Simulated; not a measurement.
2 distorted cells of C, built from a simple cubic lattice (four-atom cell). Theory: development build, DFT, PBE, all-electron full-potential LAPW, scalar-relativistic, point nucleus. Brillouin zone: 2×4×4 (half-step shift), Fermi–Dirac smearing of 0.15 eV; a denser mesh would shift the values. In metals such a mesh can move stress, forces and moments by their own size. Spin-restricted.

**Question.** Order these from lowest to highest E − TS per atom, as computed on this mesh.
A.
5.68 Å³ an atom
```
CELL_PARAMETERS angstrom
-3.59267 -0.01286 3.46129
0.09087 1.79314 1.81508
-1.78600 1.69837 0.00390
ATOMIC_POSITIONS crystal
C 0.04457 0.90429 0.42281
C 0.27827 0.43804 0.93830
C 0.51964 0.93925 0.39511
C 0.77217 0.45921 0.91995
```
B.
5.72 Å³ an atom
```
CELL_PARAMETERS angstrom
-3.60828 0.01619 3.72636
-0.07500 1.83579 1.79628
-1.74569 1.84425 0.06654
ATOMIC_POSITIONS crystal
C 0.92658 0.37490 0.12789
C 0.10781 0.01478 0.48248
C 0.36663 0.49649 0.99825
C 0.59870 0.99524 0.51484
```

**Answer.** A (lowest), B (+0.31 eV an atom).

From the lowest up, pressure and r.m.s. force: -2.9 GPa, 1.27 eV/Å; 35.2 GPa, 7.83 eV/Å.
